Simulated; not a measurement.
An input:

```yaml
crystal:
  lattice:
    - [2.6578388948, 0.0, 0.0]
    - [-1.3289194474, 2.3017560021, 0.0]
    - [0.0, 0.0, 8.8111085957]
  atoms:
    - { symbol: Si, position: [0.0, 0.0, 1.0] }
    - { symbol: Si, position: [0.0, 0.0, 0.5] }
    - { symbol: Si, position: [0.3333333333, 0.6666666667, 0.25] }
    - { symbol: Si, position: [0.6666666667, 0.3333333333, 0.75] }
hamiltonian:
  xc: pbesol
  pseudopotentials:
    kind: paw
    paw:
      Si: "pseudopotentials/Si.paw"
basis:
  ecutwfc: 420
  fft_grid_basis: typed
kpoints:
  mp_grid: { grid: [15, 15, 4], shift: [0, 0, 0] }
magnetization:
  spin_polarized: false
scf:
  occupations: { method: fermi_dirac, width: 0.1 }
  lower_state_search: "off"
output:
  stress: true
```

and its output:

```
Warning: the record states the generating functional pbe (its physics header spells it `PBE`), which answers neither for hamiltonian.xc's functional nor for the pbesol family's — results may be inconsistent (PPs are generated against a specific XC)
Engine: dft, aarch64-unknown-linux-gnu
Pseudopotentials: kind: paw
Pseudopotential: Si, paw, valence charge 4, recommended cutoff 420 eV (normal) 
Functional definition: PBEsol
  exchange = pbesol_x
  correlation = pbesol_c
Crystal: 4 atoms, lattice volume = 53.904 Å³
Basis set: ecut = 420 eV, 1091 PW (Γ)
Bands: 12, of which v1, the nominal top of the filled ones, is band 8 counted from 1 (7 counted from 0)
Symmetry: 24 space group operations
Space group: P63/mmc (ITA 194), of the structure as read, at distance tolerance 3.8e-5 Å
k-points: 81 of 900
Non-local potential: Si, projectors of the file, l = 0: 2, l = 1: 2, l = 2: 2
PAW form: soft (Blöchl's): semilocal exchange-correlation on the pseudo side does not see the compensation charge
PAW frozen core: Si, regenerated for the run's functional, and the local potential with it (the file was generated under x = pbe(κ = 0.804, μ = 0.2195149727645171), c = pbe(β = 0.06672455060314922))
PAW one-centre angular grid: Si, 110 points (default); XC on 64 Gauss nodes
Initial density: superposition of atomic densities (neutral atoms: chi_scale 0, normalization atom), corrected by the library's trained network
Initial wavefunctions: pseudopotential atomic-orbital guess
Functional: x = pbesol(κ = 0.804, μ = 0.12345679012345678), c = pbesol(β = 0.046)
SCF iter   1: F=—  HF=-2484.390723 eV  |F-HF|=—  |Δ(HF+E_count)|=         —  Δρ=2.95e-3  dr2=3.21e-3  ethr=1.77e-3  ⟨swp⟩=6.2  Hψ=14692  notcnv=0  defer=3
automatic band count: the SCF goes on with 16 bands, as 12 were too few: the levels above may hold too much charge
SCF iter   2: F=—  HF=-2484.390412 eV  |F-HF|=—  |Δ(HF+E_count)|=   3.12e-4  Δρ=1.76e-3  dr2=1.19e-3  ethr=2.01e-5  ⟨swp⟩=1.6  Hψ=2132  notcnv=0  defer=2
SCF iter   3: F=—  HF=-2484.390114 eV  |F-HF|=—  |Δ(HF+E_count)|=   2.97e-4  Δρ=7.38e-5  dr2=2.57e-6  ethr=7.42e-6  ⟨swp⟩=2.0  Hψ=1820  notcnv=0  defer=2
SCF iter   4: F=—  HF=-2484.390113 eV  |F-HF|=—  |Δ(HF+E_count)|=   1.66e-6  Δρ=1.80e-5  dr2=8.55e-8  ethr=1.60e-8  ⟨swp⟩=2.1  Hψ=1709  notcnv=0  defer=2
iter 5 did not close the SCF: its close was put off for the readings that it lacked (scf_convergence_deferred on its scf_iter line)
SCF iter   5: F=-2484.390113 eV  HF=-2484.390113 eV  |F-HF|=1.16e-8  |Δ(HF+E_count)|=   5.18e-8  Δρ=3.32e-6  dr2=1.49e-8  ethr=5.35e-10  ⟨swp⟩=2.6  Hψ=1810  notcnv=0  defer=2
SCF iter   6: F=-2484.390113 eV  HF=-2484.390113 eV  |F-HF|=8.96e-11  |Δ(HF+E_count)|=   3.62e-9  Δρ=8.15e-7  dr2=2.96e-10  ethr=9.29e-11  ⟨swp⟩=2.0  Hψ=3618  notcnv=0
SCF 1 converged in 6 iterations: F = -2484.390113 eV  dr2 = 2.96e-10
SCF converged after 6 iterations
Free energy (F): -2484.390113 eV
Harris-Foulkes:  -2484.390113 eV  (|F-HF|=8.96e-11)
Internal energy: -2484.331455 eV  (E = F + TS)
E sigma→0 (E₀):  -2484.360784 eV
Entropy (-TS):   -0.058657 eV (-14.664 meV/atom)
Fermi energy:    11.660662 eV
--- Per-component energies (eV) ---
  E_band       = 91.403821
  E_kinetic    = 170.355041
  E_local      = 20.058852  (includes V_loc(G=0)·N_el)
  E_nonlocal   = 101.808012
  E_hartree    = 1.287779
  E_xc         = -225.238565
  E_vxc        = -195.623685  (∫ρ·V_xc dr)
  E_paw        = -1993.485201  (= ΣΔE_a)
  E_vpaw       = -7.769964  (= ΣTr[D̂ρ^β])
  E_aug_tail   = 0.000025  (compensation charges beyond the density's cutoff)
  E_ewald      = -559.243641
  E_core_change = 0.126243  (= ΣΔE_core)
  E_smearing   = -0.058657  (= −TS)
  E_closure    = 0.000000  (closes the sum)
  Σ components = -2484.390113   (vs F -2484.390113, Δ=0.00e0)
--- Stress (GPa, compression-positive) ---
        3.082602       0.000000       0.000000
        0.000000       3.082602       0.000000
        0.000000       0.000000       5.887794
  P = ⅓ Tr σ = 4.0177 GPa (40.177 kbar)
```

Cost: the PBEsol equation of state behind this (4 atoms in its input) needed 3.3 s of wall time on 2 threads of Arm Neoverse N1. The host was shared, and the program was a development build.
